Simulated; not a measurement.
Level of theory: DFT PBE, scalar-relativistic, plane waves, PAW. All cells share a 420 eV cutoff and Γ-centred k meshes spaced at most about 0.3 Å⁻¹ (2π included). No spin polarisation.

Temperature and zero-point effects are left out.

Two relaxed structures of ZnCdTeS4:

A. Space group Cm (No. 8), monoclinic, a = 7.024 Å, b = 3.973 Å, c = 12.230 Å, β = 100.7°. Zn has 4 S at 2.39–2.44 Å; Cd has 4 S at 2.48–2.64 Å; Te has 3 S at 2.46–2.61 Å and 3 S at 3.00–3.09 Å; S on its first site has 2 Te at 2.61 Å and 1 Te at 3.09 Å; S on its second site has 1 Zn at 2.44 Å and 3 Cd at 2.48–2.49 Å; 2 more sites not described.

B. Space group Imma (No. 74), orthorhombic, a = 7.624 Å, b = 7.669 Å, c = 11.047 Å. Around Zn lie 2 S at 2.33 Å and 2 S at 2.48 Å; Cd has 6 S at 2.66–2.78 Å; Te has 6 S at 2.68–2.71 Å; S on its first site is surrounded by 1 Zn at 2.33 Å, 2 Cd at 2.66 Å and 1 Te at 2.68 Å; around S on its second site lie 1 Zn at 2.48 Å, 2 Te at 2.71 Å and 1 Cd at 2.78 Å.

**Question.** Which is lower in energy, and by how much?

**Answer.** B is lower, by 16 meV/atom. A has space group Cm (No. 8), 24.0 Å³/atom and a gap of 0.15 eV on its mesh; B has space group Imma (No. 74), 23.1 Å³/atom and a gap of 0.65 eV. Counting S atoms around Cd, Te and Zn (those within 1.25 times the shortest such distance or 1.15 times the sum of covalent radii, 1.27 where that leaves under three; a plus sign parts nearer from farther groups), A has Zn 4, Cd 4, Te 3+3 and B has Zn 4, Cd 6, Te 6. Origin: A, invented, then shaken at random and relaxed again; B, invented.

No dispersion correction is applied, so the spacing and binding between layers, chains or molecules are poorly described (Cm), and this can change margins and order among such cells. These runs have no spin–orbit coupling, which can matter for Te. Kohn–Sham gaps at this level usually fall short of measured ones. The missing spin–orbit coupling can work the other way here. Cells relaxed within their symmetry can be saddle points.
